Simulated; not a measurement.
All numbers below come from DFT PBE, scalar-relativistic, plane waves, PAW. Settings: cutoff 420 eV, Γ-centred meshes spaced at most about 0.3 Å⁻¹, and about 0.25 Å⁻¹ or finer for metals (2π included), Gaussian smearing. No spin polarisation.

All energies are static (0 K, no zero-point motion).

Two forms of Ca₂Al₂O₃ were relaxed alike.

A.

```xyz
7
Lattice="2.6933 1.5550 4.1934 -2.6933 1.5550 4.1934 0.0000 -3.1099 4.1934" Properties=species:S:1:pos:R:3 pbc="T T T"
Ca    0.0000    0.0000    0.0000
Ca    0.0000    0.0000    6.2901
Al    0.0000    0.0000    9.5307
Al    0.0000    0.0000    3.0495
O    -1.2227    2.1177    6.2901
O     2.4453    0.0000    6.2901
O    -1.2227   -2.1177    6.2901
```

B.

```xyz
7
Lattice="3.4695 0.0000 0.0000 -1.7347 3.0046 0.0000 0.0000 0.0000 10.4469" Properties=species:S:1:pos:R:3 pbc="T T T"
Ca    0.0000    2.0031    6.6140
Ca    1.7347    1.0015    3.8329
Al    0.0000    2.0031    0.8841
Al    1.7347    1.0015    9.5628
O     0.0000    2.0031    2.6007
O     1.7347    1.0015    7.8462
O     0.0000    0.0000    5.2234
```

Question: Which form is favoured at zero pressure, and by what margin per atom?

Answer: A is lower, by 52 meV/atom. A has space group R32 (No. 155), 15.1 Å³/atom and no gap on its mesh; B has space group P-3m1 (No. 164), 15.6 Å³/atom and no gap. Counting O atoms around Al and Ca (those within 1.25 times the shortest such distance or 1.15 times the sum of covalent radii, 1.27 where that leaves under three; a plus sign parts nearer from farther groups; a slash parts the counts of unlike sites), A has Ca 3+3/6, Al 3 and B has Ca 6, Al 1. The denser one is the lower, and pressure would at first widen the difference. In A, around Ca on its first site lie 6 O at 2.62 Å and 2 Al at 3.05 Å; around Al lie 3 O at 1.84 Å, 1 Ca at 3.05 Å and 7 Ca at 3.24–3.31 Å; O has 2 Al at 1.84 Å, 1 Ca at 2.45 Å and 2 Ca at 2.62 Å; 1 more site not described. In B, Ca has 6 O at 2.35–2.44 Å; around Al lies 1 O at 1.72 Å; around O on a site of symmetry 3m lie 1 Al at 1.72 Å and 3 Ca at 2.35 Å; 1 more site not described. Origin: A and B, each invented, then shaken at random and relaxed again.

A magnetic state wasn't ruled out in cells without spin, among them R32, P-3m1. Cells relaxed within their symmetry can be saddle points.
